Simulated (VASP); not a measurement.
# Si (Fd-3m) in VASP: settings compared

The runs below take Si through elastic constants, phonon dispersion, G0W0 quasiparticle levels, with PBE, LDA, PBEsol.

All numbers are computed with VASP 6.6.1; they aren't measurements. Logs are shortened: lines on timing, memory, paths and dates and some standing lists are left out, and cuts for length are marked.

**1. Starting point**

Symmetry: Fd-3m, No. 227, cubic system. The conventional cell has a = 5.335 Å, b = 5.335 Å, c = 5.335 Å, α = 90.00°, β = 90.00°, γ = 90.00°. Si (site symmetry -43m) has 4 Si at 2.31 Å as nearest neighbours.

**2. Elastic constants, PBE**

Input file POSCAR:

```
Si
1.0
   -0.0000000000      2.6673761365      2.6673761365
    2.6673761365     -0.0000000000      2.6673761365
    2.6673761365      2.6673761365     -0.0000000000
  Si
     2
Direct
     0.7500000000000000    0.7500000000000000    0.7500000000000000
     0.5000000000000000    0.5000000000000000    0.5000000000000000
```

Input file INCAR.step1:

```
PREC = Accurate
ENCUT = 600
EDIFF = 1E-8
ISMEAR = 0
SIGMA = 0.03
LREAL = False
LASPH = True
NELM = 80
ALGO = Normal
ISIF = 3
LWAVE = False
LCHARG = False
GGA = PE
PSTRESS = 77.5
IBRION = 2
NSW = 40
EDIFFG = -0.002
```

Input file INCAR.step2:

```
PREC = Accurate
ENCUT = 600
EDIFF = 1E-8
ISMEAR = 0
SIGMA = 0.03
LREAL = False
LASPH = True
NELM = 80
ALGO = Normal
ISIF = 3
LWAVE = False
LCHARG = False
GGA = PE
PSTRESS = 77.5
IBRION = 6
NFREE = 2
POTIM = 0.015
NSW = 1
```

Input file KPOINTS:

```
regular mesh
0
Gamma
  10 10 10
```

Potentials or basis: VASP PAW PBE potentials, release 64 (Si).

On the command line:

```sh
cat potpaw_PBE.64/Si/POTCAR > POTCAR
cp INCAR.step1 INCAR
mpirun -np 1 vasp_std > vasp.out
cp CONTCAR POSCAR
cp INCAR.step2 INCAR
mpirun -np 1 vasp_std > vasp.out
```

OUTCAR:

```text
PREC = Accurate
   ENCUT = 600
   EDIFF = 1E-8
   ISMEAR = 0
   LREAL = False
   LASPH = True
   NELM = 80
   ISIF = 3
   GGA = PE
   PSTRESS = 77.5
   IBRION = 6
   NFREE = 2
   POTIM = 0.015
   NSW = 1

 ion  position               nearest neighbor table
   1  0.750  0.750  0.750-   2 2.31   2 2.31   2 2.31   2 2.31
   2  0.500  0.500  0.500-   1 2.31   1 2.31   1 2.31   1 2.31

  LATTYP: Found a face centered cubic cell.
 ALAT       =     5.3347522730

  Lattice vectors:

 A1 = (   0.0000000000,   2.6673761365,   2.6673761365)
 A2 = (   2.6673761365,   0.0000000000,   2.6673761365)
 A3 = (   2.6673761365,   2.6673761365,   0.0000000000)

Analysis of symmetry for initial positions (statically):
=====================================================================
 Subroutine PRICEL returns:
 Original cell was already a primitive cell.

 Routine SETGRP: Setting up the symmetry group for a
 face centered cubic supercell.

 Subroutine GETGRP returns: Found 48 space group operations
 (whereof 24 operations were pure point group operations)
 out of a pool of 48 trial point group operations.

The static configuration has the point symmetry T_d .
 The point group associated with its full space group is O_h .

Analysis of symmetry for dynamics (positions and initial velocities):
=====================================================================
 Subroutine PRICEL returns:
 Original cell was already a primitive cell.

 Routine SETGRP: Setting up the symmetry group for a
 face centered cubic supercell.

 Subroutine GETGRP returns: Found 48 space group operations
 (whereof 24 operations were pure point group operations)
 out of a pool of 48 trial point group operations.

The dynamic configuration has the point symmetry T_d .
 The point group associated with its full space group is O_h .

 Subroutine INISYM returns: Found 48 space group operations
 (whereof 24 operations are pure point group operations),
 and found     1 'primitive' translations

----------------------------------------------------------------------------------------

                                     Primitive cell

  volume of cell :      37.9562

  direct lattice vectors                    reciprocal lattice vectors
     0.000000000  2.667376137  2.667376137    -0.187450129  0.187450129  0.187450129
     2.667376137  0.000000000  2.667376137     0.187450129 -0.187450129  0.187450129
     2.667376137  2.667376137  0.000000000     0.187450129  0.187450129 -0.187450129

  length of vectors
     3.772239508  3.772239508  3.772239508     0.324673147  0.324673147  0.324673147

  position of ions in fractional coordinates (direct lattice)
     0.750000000  0.750000000  0.750000000
     0.500000000  0.500000000  0.500000000

  ion indices of the primitive-cell ions
   primitive index   ion index
                 1           1
                 2           2

----------------------------------------------------------------------------------------

 KPOINTS: regular mesh

Automatic generation of k-mesh.
 Grid dimensions read from file:
 generate k-points for:   10   10   10

 Generating k-lattice:

  Cartesian coordinates                     Fractional coordinates (reciprocal lattice)
    -0.018745013  0.018745013  0.018745013     0.100000000  0.000000000  0.000000000
     0.018745013 -0.018745013  0.018745013     0.000000000  0.100000000  0.000000000
     0.018745013  0.018745013 -0.018745013     0.000000000  0.000000000  0.100000000

  Length of vectors
     0.032467315  0.032467315  0.032467315

  Shift w.r.t. Gamma in fractional coordinates (k-lattice)
     0.000000000  0.000000000  0.000000000

 Subroutine IBZKPT returns following result:
 ===========================================

 Found     47 irreducible k-points:

 Following reciprocal coordinates:
            Coordinates               Weight
  0.000000  0.000000  0.000000      1.000000
  0.100000  0.000000  0.000000      8.000000
  0.200000  0.000000  0.000000      8.000000
  0.300000  0.000000  0.000000      8.000000
  0.400000  0.000000  0.000000      8.000000
  0.500000  0.000000  0.000000      4.000000
[... 50 lines left out ...]
   EMIN   =  10.00;   EMAX   =-10.00  energy-range for DOS
   EFERMI =   0.00;   METHOD = LEGACY
   ISMEAR =     0;   SIGMA  =   0.03  broadening in eV -4-tet -1-fermi 0-gaus
   EFERMI_NEDOS =   21; number of points for ismear=-14 and -15
   IALGO  =     38    algorithm
   IMIX   =      4    mixing-type and parameters
     AMIX     =   0.40;   BMIX     =  1.00
     AMIX_MAG =   1.60;   BMIX_MAG =  1.00
  volume/ion in A,a.u.               =      18.98       128.07
  Fermi-wavevector in a.u.,A,eV,Ry     =   0.974265  1.841094 12.914553  0.949193
  Thomas-Fermi vector in A             =   2.104711
   LORBIT       =      0    0 simple, 1 ext, 2 COOP (PROOUT), +10 PAW based schemes
   GGA     = PE    functional components
   LHFCALC =     F    Hartree Fock is set to
   AEXX    =    0.0000 exact exchange contribution
   IVDW    =     0    specifies the selected vdW correction
   LEPSILON=     F    determine dielectric tensor
   LRPA    =     F    only Hartree local field effects (RPA)
 finite differences with symmetry
 non-spin polarized calculation
 Gauss-broadening in eV      SIGMA  =   0.03
  energy-cutoff  :      600.00
  volume of cell :       37.96
 maximum number of plane-waves:      1295
   NGX = 15   NGY = 15   NGZ = 15

--------------------------------------- Ionic step        1  -------------------------------------------

 number of electron       7.9999999 magnetization

 Free energy of the ion-electron system (eV)
  ---------------------------------------------------
  ext. energy  EPLUGINS =         0.00000000
  ---------------------------------------------------
  free energy    TOTEN  =       -10.78279613 eV

  energy without entropy =      -10.78279613  energy(sigma->0) =      -10.78279613

------------------------ aborting loop because EDIFF is reached ----------------------------------------

  FORCE on cell =-STRESS in cart. coord.  units (eV):
  Direction    XX          YY          ZZ          XY          YZ          ZX
  --------------------------------------------------------------------------------------
  -------------------------------------------------------------------------------------
  Total        1.8376977      1.8376977      1.8376977     -0.0000000      0.0000000     -0.0000000
  in kB       77.5714424     77.5714424     77.5714424     -0.0000000      0.0000000     -0.0000000
  external PRESSURE =       0.0714424 kB  Pullay stress =      77.5000000 kB
[... 97 lines left out ...]
  energy  without entropy=      -10.7502939442  energy(sigma->0) =      -10.75029394

  enthalpy is  TOTEN    =        -8.9418288502 eV   P V=        1.8084650940

[... ionic steps 4 to 12 ...]

--------------------------------------- Ionic step       13  -------------------------------------------

 number of electron       7.9999999 magnetization

------------------------ aborting loop because EDIFF is reached ----------------------------------------
[... 71 lines left out ...]
--------------------------------------- Ionic step       15  -------------------------------------------

 number of electron       7.9999999 magnetization

 Free energy of the ion-electron system (eV)
  ---------------------------------------------------
  ext. energy  EPLUGINS =         0.00000000
  ---------------------------------------------------
  free energy    TOTEN  =       -10.78109852 eV

  energy without entropy =      -10.78109852  energy(sigma->0) =      -10.78109852

 E-fermi :   6.6027     XC(G=0):  -9.6198

 val. band max:        6.4547864727   @ k =   0.0000   0.0000   0.0000
 cond. band min:       6.8622133452   @ k =   0.0000   0.4000   0.4000
 fundamental gap:      0.4074268726
 Fermi energy:         6.6027402989

 k-point     1 :       0.0000    0.0000    0.0000
  band No.  band energies     occupation
      1      -5.9538      2.00000
      2       6.3065      2.00000
      3       6.3812      2.00000
      4       6.4548      2.00000
      5       8.9235      0.00000
      6       8.9653      0.00000
      7       9.0086      0.00000
      8      10.3827      0.00000
[... 243 lines left out ...]
 k-point    24 :       0.4000    0.3000    0.0000
  band No.  band energies     occupation
      1      -3.6849      2.00000
      2       0.8747      2.00000
      3       3.3911      2.00000
      4       3.8235      2.00000
      5       7.3556      0.00000
      6       8.5626      0.00000
      7      13.6008      0.00000
      8      13.6730      0.00000

 [... further k-points ...]
[... 5 lines left out ...]
  --------------------------------------------------------------------------------------
  -------------------------------------------------------------------------------------
  Total        1.8368761      1.8414511      1.8414511      0.0000000      0.1863550      0.0000000
  in kB       77.5367638     77.7298796     77.7298796      0.0000000      7.8662690      0.0000000
  external PRESSURE =       0.1655076 kB  Pullay stress =      77.5000000 kB
[... 21 lines left out ...]
  energy  without entropy=      -10.7810985189  energy(sigma->0) =      -10.78109852

  enthalpy is  TOTEN    =        -8.9450933473 eV   P V=        1.8360051716

 INTERNAL STRAIN TENSORS FROM STRAINED CELLS
 ============================================

 INTERNAL STRAIN TENSOR FOR ION    1 for displacements in x,y,z  (eV/Angst):
          X           Y           Z          XY          YZ          ZX
  --------------------------------------------------------------------------------
  x     0.00000    -0.00000    -0.00000    -0.00000   -12.43811     0.00000
  y     0.00000    -0.00000    -0.00000    -0.00000    -0.00000   -12.43807
  z     0.00000    -0.00000    -0.00000   -12.43818    -0.00000     0.00000

 INTERNAL STRAIN TENSORS FROM DISPLACED ATOMS
 ============================================

 INTERNAL STRAIN TENSOR FOR ION    1 for displacements in x,y,z  (eV/Angst):
          X           Y           Z          XY          YZ          ZX
  --------------------------------------------------------------------------------
  x     0.00000     0.00000     0.00000     0.00000   -12.42945     0.00000
  y    -0.00000     0.00000    -0.00000     0.00000     0.00000   -12.42945
  z     0.00000     0.00000     0.00000   -12.42945     0.00000     0.00000

 INTERNAL STRAIN TENSOR FOR ION    2 for displacements in x,y,z  (eV/Angst):
          X           Y           Z          XY          YZ          ZX
  --------------------------------------------------------------------------------
  x     0.00000    -0.00000    -0.00000     0.00000    12.42945     0.00000
  y     0.00000     0.00000     0.00000     0.00000     0.00000    12.42945
  z     0.00000     0.00000     0.00000    12.42945     0.00000     0.00000

 Eigenvectors and eigenvalues of the dynamical matrix
 ----------------------------------------------------

   1 f  =   16.205828 THz   101.824218 2PiTHz  540.568224 cm-1    67.021888 meV
             X         Y         Z           dx          dy          dz
      4.001064  4.001064  4.001064     0.000000   -0.707107    0.000000
      2.667376  2.667376  2.667376     0.000000    0.707107    0.000000
[... 21 lines left out ...]
   6 f  =    0.000000 THz     0.000000 2PiTHz    0.000000 cm-1     0.000000 meV
             X         Y         Z           dx          dy          dz
      4.001064  4.001064  4.001064     0.000000    0.000000    0.707107
      2.667376  2.667376  2.667376     0.000000    0.000000    0.707107

--------------------------------------------------------------------------------------------------------

 ELASTIC MODULI CONTR FROM IONIC RELAXATION (kBar)
 Direction    XX          YY          ZZ          XY          YZ          ZX
 --------------------------------------------------------------------------------
 XX          -0.0000      0.0000     -0.0000      0.0000      0.0000     -0.0000
 YY           0.0000     -0.0000     -0.0000      0.0000      0.0000      0.0000
 ZZ          -0.0000     -0.0000     -0.0000      0.0000      0.0000     -0.0000
 XY           0.0000      0.0000      0.0000   -432.1618      0.0000      0.0000
 YZ           0.0000      0.0000      0.0000      0.0000   -432.1618      0.0000
 ZX          -0.0000      0.0000     -0.0000      0.0000      0.0000   -432.1618
 --------------------------------------------------------------------------------

 TOTAL ELASTIC MODULI (kBar)
 Direction    XX          YY          ZZ          XY          YZ          ZX
 --------------------------------------------------------------------------------
 XX        1767.2873    808.7576    808.7576      0.0000      0.0000     -0.0000
 YY         808.7576   1767.2873    808.7576      0.0000      0.0000      0.0000
 ZZ         808.7576    808.7576   1767.2873      0.0000      0.0000     -0.0000
 XY           0.0000      0.0000      0.0000    788.2015     -0.0000     -0.0000
 YZ           0.0000      0.0000      0.0000     -0.0000    788.2015     -0.0000
 ZX          -0.0000      0.0000     -0.0000     -0.0000     -0.0000    788.2015
 --------------------------------------------------------------------------------
```

Run time: 8.9 min. Hardware: 1 thread of Intel Xeon Platinum 8488C (Sapphire Rapids), shared host; peak memory 0.28 GiB.

What came out:

```yaml
Elastic_constants_C11_C12_C44: 184, 89, 79 GPa
Voigt_bulk_modulus: 121 GPa
Highest_phonon_frequency_at_Γ: 541 cm⁻¹
```

Phonon frequencies in cm⁻¹ (negative: imaginary):
```tsv
q point	frequencies
(0.000, 0.000, 0.000)	0 0 0 541 541 541
```

Elastic tensor in Voigt notation (GPa, in the Cartesian axes of the cell as first typed):
```
184  89  89   0   0   0
 89 184  89   0   0   0
 89  89 184   0   0   0
  0   0   0  79   0   0
  0   0   0   0  79   0
  0   0   0   0   0  79
```

Clamped-ion elastic tensor (GPa):
```
184  89  89   0   0   0
 89 184  89   0   0   0
 89  89 184   0   0   0
  0   0   0 122   0   0
  0   0   0   0 122   0
  0   0   0   0   0 122
```

Note on the elastic constants: the cell is under a pressure of 7.8 GPa, the mean of the first three numbers on OUTCAR's first "in kB" line. By convention, VASP's IBRION = 6 tables give the curvature of the energy in logarithmic strain, while the moduli and stability follow from the slopes of stress against strain. In a stressed cell the two differ by the pressure in the nine constants of the upper-left block (C11, C12, …, C33). So 7.8 GPa was added to those nine, and the others, such as C44, are unchanged. That makes C11 184 GPa in place of 177, and the Voigt bulk modulus 121 GPa in place of 113. The table in the OUTCAR excerpt is as VASP printed it.

[end of part 1 of 3]
